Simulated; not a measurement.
# Structure relaxation of Ag3As2

These are results of DFT PBE, scalar-relativistic, plane waves, PAW, not measurements. Cutoff 420 eV, Γ-centred k mesh, Gaussian smearing, no spin polarisation in the final step.

Ag3As2 was placed on the sites of a reported Mg3P2 cell (Pn-3m, No. 224), with As in place of P, Ag in place of Mg, at a guessed volume.

```
CELL_PARAMETERS angstrom
6.12708 0.00000 0.00000
0.00000 6.12708 0.00000
0.00000 0.00000 6.12708
ATOMIC_POSITIONS crystal
Ag 0.00000 0.50000 0.50000
Ag 0.00000 0.50000 0.00000
Ag 0.50000 0.00000 0.50000
Ag 0.00000 0.00000 0.50000
Ag 0.50000 0.00000 0.00000
Ag 0.50000 0.50000 0.00000
As 0.25000 0.25000 0.25000
As 0.25000 0.75000 0.75000
As 0.75000 0.75000 0.25000
As 0.75000 0.25000 0.75000
```

Cell and atoms relax at zero pressure; the relaxation can't lower the symmetry of the start.

Formation energies are uncorrected and refer to the elements' standard structures at the same level.

Q: Describe the relaxed structure.

A: It keeps Pn-3m (No. 224). Conventional cell: a = 6.138 Å. Ag has 4 As at 2.66 Å and 4 Ag at 3.07 Å; As is coordinated by 6 Ag at 2.66 Å.

```xyz
10
Lattice="6.1378 0.0000 0.0000 0.0000 6.1378 0.0000 0.0000 0.0000 6.1378" Properties=species:S:1:pos:R:3 pbc="T T T"
Ag    0.0000    3.0689    3.0689
Ag    0.0000    3.0689    0.0000
Ag    3.0689    0.0000    3.0689
Ag    0.0000    0.0000    3.0689
Ag    3.0689    0.0000    0.0000
Ag    3.0689    3.0689    0.0000
As    1.5344    1.5344    1.5344
As    1.5344    4.6033    4.6033
As    4.6033    4.6033    1.5344
As    4.6033    1.5344    4.6033
```

Q: What are its volume, energy, density and gap?

A: The volume per atom is 23.12 Å³ and the density is 6.80 g/cm³. The energy over the elements is 0.32 eV/atom and the gap on the 6×6×6 mesh is 0 eV (a metal).

The final run used a 6×6×6 mesh on its 10-atom cell and 0.10 eV smearing. The k mesh leaves about 4 meV/atom of noise in metals. Symmetry constrained the relaxation, so the result can be a saddle point. The steps took roughly 2.8 core-minutes in all.